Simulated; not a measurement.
Below is a relaxed structure of AgO. The cell was found from a structure generator's guess, not taken from experiment.

The calculation used DFT PBE, scalar-relativistic, plane waves, PAW. Cutoff 420 eV, Γ-centred mesh, Gaussian smearing, no spin polarisation.

```
Ag O
1.0
     4.26325    0.00000    0.00000
     0.00000    4.26325    0.00000
     0.00000    0.00000    3.57442
Ag O
2 2
Direct
  0.50000 0.00000 0.89790
  0.00000 0.50000 0.10210
  0.00000 0.00000 0.00000
  0.50000 0.50000 0.00000
```

Energies over the elements count from the elements' standard structures at the same level (O₂ as a molecule), with no fitted energy shifts.

(1) Find its symmetry and describe it.

(2) What is its formation energy per atom?

(3) Is it a metal?

Results:

(1) P4/nmm (No. 129). Conventional cell: a = 4.263 Å, c = 3.574 Å. Around Ag lie 4 O at 2.16 Å; around O lie 4 Ag at 2.16 Å.

(2) +0.08 eV/atom. A positive value: parting into the elements would lower its energy.

(3) Yes, bands cross the Fermi level on the 12×12×14 mesh.

The last run used a 12×12×14 mesh (in the run's order of axes) for its 4-atom cell and Gaussian smearing of 0.10 eV. A structure relaxed within its symmetry needn't be a true minimum.

Wall time of the runs with 4 atoms in the input, where recorded: PBE single point (3 runs), 2.6 to 15 s each; PBE cell relaxation (2 runs), 60 s to 2.1 min each. They ran on one thread of Arm Neoverse V2. The times give a sense of scale, and aren't a controlled comparison. The hosts were shared, so the times are rough. The program was a development build.
